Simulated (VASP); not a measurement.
# BaS in VASP: work function with LDA

Aim: the work function of BaS with LDA.

All numbers are computed with VASP 6.6.1; they aren't measurements. Logs are shortened: lines on timing, memory, paths and dates and some standing lists are left out, and cuts for length are marked.

## (1) Starting point

The cell holds a slab with vacuum, 12 atoms: a = 4.457 Å, b = 4.457 Å, c = 29.758 Å, α = 90.00°, β = 90.00°, γ = 90.00°.

The cell was built by a generator and needn't be a form met in nature.

## (2) Work function, LDA

File INCAR:

```
PREC = Accurate
ENCUT = 520
EDIFF = 1E-7
ISMEAR = 0
SIGMA = 0.03
LREAL = F
LASPH = T
NELM = 80
ALGO = Normal
ISIF = 2
LWAVE = F
LCHARG = T
LDIPOL = T
IDIPOL = 3
DIPOL = 0.5 0.5 0.500
LVHAR = T
LVACPOTAV = T
KPAR = 4
```

File KPOINTS:

```
regular mesh
0
Gamma
  6 6 1
```

File POSCAR:

```
BaS                                     
1.0
    4.4571344600      0.0000000000      0.0000000000
    0.0000000000      4.4571344600      0.0000000000
    0.0000000000      0.0000000000     29.7583500000
  Ba              S             
     6     6
Direct
     0.0000000000000000    1.0000000000000000    0.2369328423710705
     0.5000000000000000    0.5000000000000000    0.3411116738083350
     0.0000000000000000    0.0000000000000000    0.4469388646673882
     0.5000000000000000    0.5000000000000000    0.5530611353326118
     0.0000000000000000    0.0000000000000000    0.6588883261916648
     0.5000000000000000    0.5000000000000000    0.7630671576289293
     0.5000000000000000    0.5000000000000000    0.2372474615103017
     0.0000000000000000    0.0000000000000000    0.3404467880998541
     0.5000000000000000    0.5000000000000000    0.4474366343431138
     0.0000000000000000    0.0000000000000000    0.5525633656568862
     0.5000000000000000    0.5000000000000000    0.6595532119001458
     0.0000000000000000    0.0000000000000000    0.7627525384896983
```

Potentials or basis: VASP PAW LDA potentials, release 64 (Ba_sv, S).

The run is started by

```bash
> cat potpaw_LDA.64/Ba_sv/POTCAR potpaw_LDA.64/S/POTCAR > POTCAR
> mpirun -np 4 vasp_std > vasp.out
```

OUTCAR:

```text
PREC = Accurate
   ENCUT = 520
   EDIFF = 1E-7
   ISMEAR = 0
   LREAL = F
   LASPH = T
   NELM = 80
   ISIF = 2

 ion  position               nearest neighbor table
   1  0.000  0.000  0.237-   8 3.08   7 3.15   7 3.15   7 3.15   7 3.15   2 4.42   2 4.42   2 4.42
                             2 4.42
   2  0.500  0.500  0.341-   7 3.09   8 3.15   8 3.15   8 3.15   8 3.15   9 3.16   1 4.42   1 4.42
                             1 4.42   1 4.42   3 4.46   3 4.46   3 4.46   3 4.46
   3  0.000  0.000  0.447-  10 3.14   9 3.15   9 3.15   9 3.15   9 3.15   8 3.17   2 4.46   2 4.46
                             2 4.46   2 4.46   4 4.46   4 4.46   4 4.46   4 4.46
   4  0.500  0.500  0.553-   9 3.14  10 3.15  10 3.15  10 3.15  10 3.15  11 3.17   5 4.46   5 4.46
                             5 4.46   5 4.46   3 4.46   3 4.46   3 4.46   3 4.46
   5  0.000  0.000  0.659-  12 3.09  11 3.15  11 3.15  11 3.15  11 3.15  10 3.16   6 4.42   6 4.42
                             6 4.42   6 4.42   4 4.46   4 4.46   4 4.46   4 4.46
   6  0.500  0.500  0.763-  11 3.08  12 3.15  12 3.15  12 3.15  12 3.15   5 4.42   5 4.42   5 4.42
                             5 4.42
   7  0.500  0.500  0.237-   2 3.09   1 3.15   1 3.15   1 3.15   1 3.15
   8  0.000  0.000  0.340-   1 3.08   2 3.15   2 3.15   2 3.15   2 3.15   3 3.17
   9  0.500  0.500  0.447-   4 3.14   3 3.15   3 3.15   3 3.15   3 3.15   2 3.16
  10  0.000  0.000  0.553-   3 3.14   4 3.15   4 3.15   4 3.15   4 3.15   5 3.16
  11  0.500  0.500  0.660-   6 3.08   5 3.15   5 3.15   5 3.15   5 3.15   4 3.17
  12  0.000  0.000  0.763-   5 3.09   6 3.15   6 3.15   6 3.15   6 3.15

  LATTYP: Found a simple tetragonal cell.
 ALAT       =     4.4571344600
 C/A-ratio  =     6.6765654631

  Lattice vectors:

 A1 = (   4.4571344600,   0.0000000000,   0.0000000000)
 A2 = (   0.0000000000,   4.4571344600,   0.0000000000)
 A3 = (   0.0000000000,   0.0000000000,  29.7583500000)

Analysis of symmetry for initial positions (statically):
=====================================================================
 Subroutine PRICEL returns:
 Original cell was already a primitive cell.

 Routine SETGRP: Setting up the symmetry group for a
 simple tetragonal supercell.

 Subroutine GETGRP returns: Found 16 space group operations
 (whereof  8 operations were pure point group operations)
 out of a pool of 16 trial point group operations.

The static configuration has the point symmetry C_4v.
 The point group associated with its full space group is D_4h.

Analysis of symmetry for dynamics (positions and initial velocities):
=====================================================================
 Subroutine PRICEL returns:
 Original cell was already a primitive cell.

 Routine SETGRP: Setting up the symmetry group for a
 simple tetragonal supercell.

 Subroutine GETGRP returns: Found 16 space group operations
 (whereof  8 operations were pure point group operations)
 out of a pool of 16 trial point group operations.

The dynamic configuration has the point symmetry C_4v.
 The point group associated with its full space group is D_4h.

 Subroutine INISYM returns: Found 16 space group operations
 (whereof  8 operations are pure point group operations),
 and found     1 'primitive' translations

----------------------------------------------------------------------------------------

                                     Primitive cell

  volume of cell :     591.1808

  direct lattice vectors                    reciprocal lattice vectors
     4.457134460  0.000000000  0.000000000     0.224359397  0.000000000  0.000000000
     0.000000000  4.457134460  0.000000000     0.000000000  0.224359397  0.000000000
     0.000000000  0.000000000 29.758350000     0.000000000  0.000000000  0.033604014

  length of vectors
     4.457134460  4.457134460 29.758350000     0.224359397  0.224359397  0.033604014

  position of ions in fractional coordinates (direct lattice)
     0.000000000  0.000000000  0.236932842
     0.500000000  0.500000000  0.341111674
     0.000000000  0.000000000  0.446938865
     0.500000000  0.500000000  0.553061135
     0.000000000  0.000000000  0.658888326
     0.500000000  0.500000000  0.763067158
     0.500000000  0.500000000  0.237247462
     0.000000000  0.000000000  0.340446788
     0.500000000  0.500000000  0.447436634
     0.000000000  0.000000000  0.552563366
     0.500000000  0.500000000  0.659553212
     0.000000000  0.000000000  0.762752538

  ion indices of the primitive-cell ions
   primitive index   ion index
                 1           1
                 2           2
                 3           3
[... 33 lines left out ...]

 Found     10 irreducible k-points:

 Following reciprocal coordinates:
            Coordinates               Weight
  0.000000  0.000000  0.000000      1.000000
  0.166667  0.000000  0.000000      4.000000
  0.333333  0.000000  0.000000      4.000000
  0.500000  0.000000  0.000000      2.000000
  0.166667  0.166667  0.000000      4.000000
  0.333333  0.166667  0.000000      8.000000
  0.500000  0.166667  0.000000      4.000000
  0.333333  0.333333  0.000000      4.000000
  0.500000  0.333333  0.000000      4.000000
  0.500000  0.500000  0.000000      1.000000
   k-points           NKPTS =     10   k-points in BZ     NKDIM =     10   number of bands    NBANDS=     57
   number of dos      NEDOS =    301   number of ions     NIONS =     12
   total plane-waves  NPLWV = 290304
   dimension x,y,z NGX =    36 NGY =   36 NGZ =  224
   dimension x,y,z NGXF=    72 NGYF=   72 NGZF=  448
   ions per type =               6   6
   NGX,Y,Z   is equivalent  to a cutoff of  13.43, 13.43, 12.51 a.u.
   NGXF,Y,Z  is equivalent  to a cutoff of  26.86, 26.86, 25.03 a.u.
 SYSTEM =  unknown system
   PREC   = accura    normal or accurate (medium, high low for compatibility)
   ISTART =      0    job   : 0-new  1-cont  2-samecut
   ICHARG =      2    charge: 1-file 2-atom 10-const
   ISPIN  =      1    spin polarized calculation?
   LNONCOLLINEAR =      F non collinear calculations
   LSORBIT =      F    spin-orbit coupling
   LASPH  =      T    aspherical Exc in radial PAW
   ENCUT  =  520.0 eV  38.22 Ry    6.18 a.u.   8.29  8.29 55.33*2*pi/ulx,y,z
   NELM   =     80;   NELMIN=  2; NELMDL= -5     # of ELM steps
   EDIFF  = 0.1E-06   stopping-criterion for ELM
   LREAL  =      F    real-space projection
   EDIFFG = 0.1E-05   stopping-criterion for IOM
   NSW    =      0    number of steps for IOM
   IBRION =     -1    ionic relax: 0-MD 1-quasi-New 2-CG
   NFREE  =      0    steps in history (QN), initial steepest desc. (CG)
   ISIF   =      2    stress and relaxation
   ISYM   =      2    0-nonsym 1-usesym 2-fastsym
   POTIM  = 0.5000    time-step for ionic-motion
   TEBEG  =    0.0;   TEEND  =   0.0 temperature during run
   PSTRESS=    0.0 pullay stress
   NELECT =      96.0000    total number of electrons
   NUPDOWN=      -1.0000    fix difference up-down
   EMIN   =  10.00;   EMAX   =-10.00  energy-range for DOS
   EFERMI =   0.00;   METHOD = LEGACY
   ISMEAR =     0;   SIGMA  =   0.03  broadening in eV -4-tet -1-fermi 0-gaus
   EFERMI_NEDOS =   21; number of points for ismear=-14 and -15
   IALGO  =     38    algorithm
   IMIX   =      4    mixing-type and parameters
     AMIX     =   0.40;   BMIX     =  1.00
     AMIX_MAG =   1.60;   BMIX_MAG =  1.00
  volume/ion in A,a.u.               =      49.27       332.46
  Fermi-wavevector in a.u.,A,eV,Ry     =   0.893152  1.687812 10.853634  0.797720
  Thomas-Fermi vector in A             =   2.015192
   LORBIT       =      0    0 simple, 1 ext, 2 COOP (PROOUT), +10 PAW based schemes
   GGA     = CA    functional components
   LHFCALC =     F    Hartree Fock is set to
   AEXX    =    0.0000 exact exchange contribution
   IVDW    =     0    specifies the selected vdW correction
   LEPSILON=     F    determine dielectric tensor
   LRPA    =     F    only Hartree local field effects (RPA)
 non-spin polarized calculation
 Gauss-broadening in eV      SIGMA  =   0.03
  energy-cutoff  :      520.00
  volume of cell :      591.18
 maximum number of plane-waves:     15979
 NGX is ok and might be reduce to    36
   NGX = 17   NGY = 17   NGZ =111

 dipolmoment           0.000000      0.000000      0.000000 electrons x Angstroem

 number of electron      96.0000007 magnetization

 dipolmoment           0.000000      0.000000     -0.000000 electrons x Angstroem

 Free energy of the ion-electron system (eV)
  ---------------------------------------------------
  ext. energy  EPLUGINS =         0.00000000
  ---------------------------------------------------
  free energy    TOTEN  =       -66.01765206 eV

  energy without entropy =      -66.01765206  energy(sigma->0) =      -66.01765206

 E-fermi :  -0.4285     XC(G=0):  -6.2157

 val. band max:       -0.5736801430   @ k =   0.0000   0.0000   0.0000
 cond. band min:       1.1414785651   @ k =   0.0000   0.0000   0.0000
 fundamental gap:      1.7151587081
 Fermi energy:        -0.4285060904

 k-point     1 :       0.0000    0.0000    0.0000
  band No.  band energies     occupation
      1     -26.8685      2.00000
      2     -26.8685      2.00000
      3     -26.6397      2.00000
      4     -26.6044      2.00000
      5     -26.5121      2.00000
      6     -26.5111      2.00000
[... 589 lines left out ...]
     56       3.7324      0.00000
     57       4.6734      0.00000

------------------------ aborting loop because EDIFF is reached ----------------------------------------

  FORCE on cell =-STRESS in cart. coord.  units (eV):
  Direction    XX          YY          ZZ          XY          YZ          ZX
  --------------------------------------------------------------------------------------
  -------------------------------------------------------------------------------------
  Total       -1.9489510     -1.9489510     -0.0900558      0.0000000     -0.0000000     -0.0000000
  in kB       -5.2819123     -5.2819123     -0.2440629      0.0000000     -0.0000000     -0.0000000
  external PRESSURE =      -3.6026292 kB  Pullay stress =       0.0000000 kB

 VOLUME and BASIS-vectors are now :
 -----------------------------------------------------------------------------
  energy-cutoff  :      520.00
  volume of cell :      591.18
      direct lattice vectors                 reciprocal lattice vectors
     4.457134460  0.000000000  0.000000000     0.224359397  0.000000000  0.000000000
     0.000000000  4.457134460  0.000000000     0.000000000  0.224359397  0.000000000
     0.000000000  0.000000000 29.758350000     0.000000000  0.000000000  0.033604014

 POSITION                                       TOTAL-FORCE (eV/Angst)
 -----------------------------------------------------------------------------------
      0.00000      0.00000      7.05073         0.000000     -0.000000     -0.000390
      2.22857      2.22857     10.15092         0.000000      0.000000     -0.001531
      0.00000      0.00000     13.30016         0.000000      0.000000     -0.000931
      2.22857      2.22857     16.45819         0.000000     -0.000000      0.000931
      0.00000      0.00000     19.60743         0.000000     -0.000000      0.001531
      2.22857      2.22857     22.70762         0.000000      0.000000      0.000390
      2.22857      2.22857      7.06009         0.000000      0.000000      0.003871
      0.00000      0.00000     10.13113         0.000000     -0.000000      0.003121
      2.22857      2.22857     13.31498        -0.000000      0.000000     -0.007812
      0.00000      0.00000     16.44337         0.000000     -0.000000      0.007812
      2.22857      2.22857     19.62722        -0.000000      0.000000     -0.003121
      0.00000      0.00000     22.69826         0.000000     -0.000000     -0.003871
 -----------------------------------------------------------------------------------
    total drift:                                0.000000      0.000000      0.000000

  FREE ENERGIE OF THE ION-ELECTRON SYSTEM (eV)
  ---------------------------------------------------
  free  energy   TOTEN  =       -66.0176520553 eV

  energy  without entropy=      -66.0176520553  energy(sigma->0) =      -66.01765206

 vacuum level on the upper side and lower side of the slab         3.833         3.833
```

Wall time 4.5 min (4 MPI ranks of Intel Xeon Platinum 8488C (Sapphire Rapids), shared host); peak memory 0.61 GiB.

What came out:

* Free energy: -66.0177 eV
* Largest force: 0.008 eV/Å
* Band gap on the k mesh: 1.72 eV, direct
* Ionisation potential of the upper face: 4.41 eV

Forces in eV/Å, atoms in the order of the input:
```
Ba   0.000  0.000  0.000
Ba   0.000  0.000 -0.002
Ba   0.000  0.000 -0.001
Ba   0.000  0.000  0.001
Ba   0.000  0.000  0.002
Ba   0.000  0.000  0.000
S    0.000  0.000  0.004
S    0.000  0.000  0.003
S    0.000  0.000 -0.008
S    0.000  0.000  0.008
S    0.000  0.000 -0.003
S    0.000  0.000 -0.004
```

Caveat: spin-orbit coupling is left out, which moves the levels of the heavy elements.
